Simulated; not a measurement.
# Sn, omega (AlB2-type): geometry optimisation

Method: DFT, revPBE, plane waves (420 eV) with PAW, scalar-relativistic. The PAW files were generated under PBE, with cores re-solved for the functional.

k-point mesh 7×7×10, Fermi-Dirac smearing 0.1 eV, no spin polarisation. Cell and atoms relax.

Starting structure:

```yaml
crystal:
  lattice:
    - [5.41098, 0.00000, 0.00000]
    - [-2.70549, 4.68605, 0.00000]
    - [0.00000, 0.00000, 3.31693]
  atoms:
    - { symbol: Sn, position: [0.00000, 0.00000, 0.00000] }
    - { symbol: Sn, position: [0.33333, 0.66667, 0.50000] }
    - { symbol: Sn, position: [0.66667, 0.33333, 0.50000] }
```

Question: What cell does the relaxation end in?

Answer: P6/mmm with a = 5.448 Å, c = 3.324 Å (c/a = 0.610); 28.49 Å³ per atom against 28.03 at the start (1.6 %).

Question: How much energy does the relaxation gain?

Answer: 1.1 meV per atom.

Time and hardware: the revPBE relaxation behind this (3 atoms in its input) took 8.2 s (wall time) on 2 threads of Intel Xeon Platinum 8259CL (Skylake/Cascade Lake). The host was shared, so the time is rough. The program was a development build.
